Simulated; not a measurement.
These are results of an electronic-structure code, DFT PBE, scalar-relativistic, plane waves, PAW, not measurements. All cells share a 420 eV cutoff and Γ-centred k meshes spaced about 0.3 Å⁻¹ or finer (0.25 for metals, 2π included). No spin polarisation. Cell and atoms relax within the symmetry of the start, first on a coarse mesh.

One candidate of a structure search for Ta6Mo was a random cell (Fm-3m), with a guessed size:

```
Ta Mo
1.0
     0.00000    3.88453    3.88453
     3.88453    0.00000    3.88453
     3.88453    3.88453    0.00000
Ta Mo
6 1
Direct
  0.50000 0.00000 0.00000
  0.00000 0.50000 0.50000
  0.00000 0.50000 0.00000
  0.50000 0.00000 0.50000
  0.00000 0.00000 0.50000
  0.50000 0.50000 0.00000
  0.50000 0.50000 0.50000
```

Task: What does it relax into?

Result: It goes from Fm-3m at 16.7 Å³/atom to Fm-3m at 19.8 Å³/atom. Conventional cell: a = 8.221 Å. Around Ta lie 2 Mo at 2.91 Å and 8 Ta at 2.91 Å; around Mo lie 12 Ta at 2.91 Å.

```
CELL_PARAMETERS angstrom
0.00000 4.11057 4.11057
4.11057 0.00000 4.11057
4.11057 4.11057 0.00000
ATOMIC_POSITIONS crystal
Ta 0.50000 0.00000 0.00000
Ta 0.00000 0.50000 0.50000
Ta 0.00000 0.50000 0.00000
Ta 0.50000 0.00000 0.50000
Ta 0.00000 0.00000 0.50000
Ta 0.50000 0.50000 0.00000
Mo 0.50000 0.50000 0.50000
```

Task: How far does this end lie above the lowest Ta6Mo cell of the search, and what is that cell?

Result: It lies 0.64 eV/atom above the lowest cell, which is no proven ground state. Space group R-3m (No. 166), trigonal, a = 4.671 Å, c = 19.855 Å. Around Ta on its first site lie 1 Mo at 2.80 Å, 7 Ta at 2.83–2.91 Å and 6 Ta at 3.29–3.30 Å; Ta on its second site has 8 Ta at 2.77–2.88 Å, 3 Ta at 3.30 Å and 3 Mo at 3.31 Å; around Ta on its third site lie 5 Ta at 2.84–2.91 Å, 3 Mo at 2.85 Å and 6 Ta at 3.26–3.29 Å; Mo has 8 Ta at 2.80–2.85 Å and 6 Ta at 3.31 Å. Counting all near atoms (those within 1.25 times the shortest distance at each site; a plus sign parts nearer from farther groups), the guess's end has Ta 10, Mo 12 and the lowest cell has Ta 8+6, Mo 8+6. The lowest cell has 17.9 Å³/atom and no gap on its mesh; the guess's end has none either.

These runs have no spin–orbit coupling, which can matter for Ta. Trial moments fell under 0.15 μB along the way in Fm-3m; another start might hold them. The guess's end is held by its symmetry and can be a saddle point. Some types were kept out of the candidates beforehand, so the set may lack a known form.

Wall times with 7 atoms in the input, where recorded: PBE single point, 18 s; PBE cell relaxation (3 runs), 19 s to 8.8 min each. They ran on one thread of Arm Neoverse V2. Launch command: `dft run input.yaml --threads 1 --pin off --max-ram 2560MiB --backend cpu --events-out ev --progress --plain --runs-dir out`. Each time covers all that its run computed. The hosts were shared, so the times are rough. The program was a development build.
